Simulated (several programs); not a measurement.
## SrTe (honeycomb monolayer) from semi-empirical methods to plane-wave DFT

SrTe as a honeycomb monolayer, relaxed with r2SCAN in the unnamed code, was computed with several methods. In-plane lattice: a = 5.434 Å, b = 5.434 Å, γ = 120.0°; thickness between the outer nuclei 0.00 Å. Sr has 3 Te at 3.14 Å; Te has 3 Sr at 3.14 Å. All values are calculated for a non-magnetic cell, which may be hypothetical.

```xyz
2
Lattice="5.4335 0.0000 0.0000 -2.7168 4.7056 0.0000 0.0000 0.0000 24.6000" Properties=species:S:1:pos:R:3 pbc="T T F"
Sr    0.0000    3.1371    8.2003
Te    2.7168    1.5685    8.1997
```
Periodic in the plane only; c spans the vacuum.

Gaps and times are for a single point on this cell. Times are rough, from shared hosts (AMD EPYC 7R13 Processor; Arm Neoverse V1; NVIDIA H100 80GB HBM3), and each method has its own mesh and cell size. A dagger marks a closed or tiny gap in a crystal that DFT finds insulating: a failure of the method or a wrong SCF state. PM6 (MOPAC), PM7 (MOPAC), GFN1-xTB (tblite), GFN2-xTB (tblite) treat a cluster of cells at its zone centre, which samples few k points: where these miss a band edge, the gap comes out too large for that reason alone. Gaps from k meshes are read at a limited set of points (mesh, symmetry points, PBE's band edges), so each method's own least gap may be somewhat smaller. xTB and the PM methods were fitted mostly to molecules, and can miss a solid's gap by electronvolts. Minimal bases can be far off for gaps. Times of the plane-wave ladder aren't listed, since it ran on unlike processors and cards. d marks a direct gap, i an indirect one (no mark: not told apart), a dash a value that wasn't computed or didn't pass its checks.

```json
{"method": "PM6 (MOPAC)", "kind": "semi-empirical", "gap (eV)": "7.14", "atoms computed": "cluster", "processor time": "–"}
{"method": "PM7 (MOPAC)", "kind": "semi-empirical", "gap (eV)": "7.25", "atoms computed": "cluster", "processor time": "–"}
{"method": "GFN1-xTB (tblite)", "kind": "tight binding", "gap (eV)": "1.57", "atoms computed": "cluster", "processor time": "–"}
{"method": "GFN2-xTB (tblite)", "kind": "tight binding", "gap (eV)": "0.04†", "atoms computed": "cluster", "processor time": "–"}
{"method": "light PBE (260 eV and a coarse mesh)", "kind": "light plane-wave", "gap (eV)": "2.62 i", "atoms computed": "2", "processor time": "4 s"}
{"method": "PBE+SOC", "kind": "semilocal", "gap (eV)": "2.50 i", "atoms computed": "2", "processor time": "–"}
{"method": "LDA", "kind": "semilocal", "gap (eV)": "2.50 i", "atoms computed": "2", "processor time": "–"}
{"method": "PBE/single zeta (GPAW)", "kind": "small basis", "gap (eV)": "2.70 i", "atoms computed": "2", "processor time": "–"}
{"method": "PBE", "kind": "semilocal", "gap (eV)": "2.63 i", "atoms computed": "2", "processor time": "–"}
{"method": "HSE06", "kind": "hybrid", "gap (eV)": "3.38 i", "atoms computed": "2", "processor time": "–"}
{"method": "PBE0", "kind": "hybrid", "gap (eV)": "4.08 i", "atoms computed": "2", "processor time": "–"}
{"method": "r2SCAN", "kind": "semilocal", "gap (eV)": "3.22 i", "atoms computed": "2", "processor time": "–"}
{"method": "LC-ωPBE", "kind": "hybrid", "gap (eV)": "7.83 i", "atoms computed": "2", "processor time": "–"}
{"method": "HSE06+SOC", "kind": "hybrid", "gap (eV)": "3.25 i", "atoms computed": "2", "processor time": "–"}
{"method": "r2SCANh", "kind": "hybrid", "gap (eV)": "3.69 i", "atoms computed": "2", "processor time": "–"}
```

Against HSE06 (3.38 eV) and with closed or daggered gaps left aside, the nearest gap at the points sampled is that of HSE06+SOC (-0.13 eV) and the farthest that of LC-ωPBE (+4.45 eV). HSE06 is only a yardstick of convenience, and nearness to it can be luck.

Runs without a result: GLLB-SC (GPAW) (single point, out of time).

Only the rows marked +SOC include spin-orbit coupling.
